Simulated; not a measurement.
System: YN (rock salt type), 2 atoms in the cell.

```xyz
2
Lattice="0.0000 2.4600 2.4600 2.4600 0.0000 2.4600 2.4600 2.4600 0.0000" Properties=species:S:1:pos:R:3 pbc="T T T"
Y     0.0000    0.0000    0.0000
N     2.4600    2.4600    2.4600
```

Code and potentials: all-electron LAPW. Settings: k-mesh 6×6×6 Γ-centred; Fermi–Dirac smearing of 0.02 eV; no spin polarisation.

One run gave:

| Quantity | Value |
| --- | --- |
| Pressure | -1.17 GPa |
| Gap on the mesh | 0.21 eV |

Question: Which level of theory was it?
A. r²SCAN
B. PBE

Answer: B. All runs:

```json
{"level": "PBE", "pressure (GPa)": "-1.17", "gap (eV)": "0.21"}
{"level": "r²SCAN", "pressure (GPa)": "-2.33", "gap (eV)": "0.60"}
```

A gap read on the mesh is an upper bound of this method's gap, since the mesh can miss a band edge. Spin–orbit coupling is left out; with heavy elements it can shift the gap and split levels by tenths of an eV. Semilocal functionals give gaps that mostly lie well below measured ones.
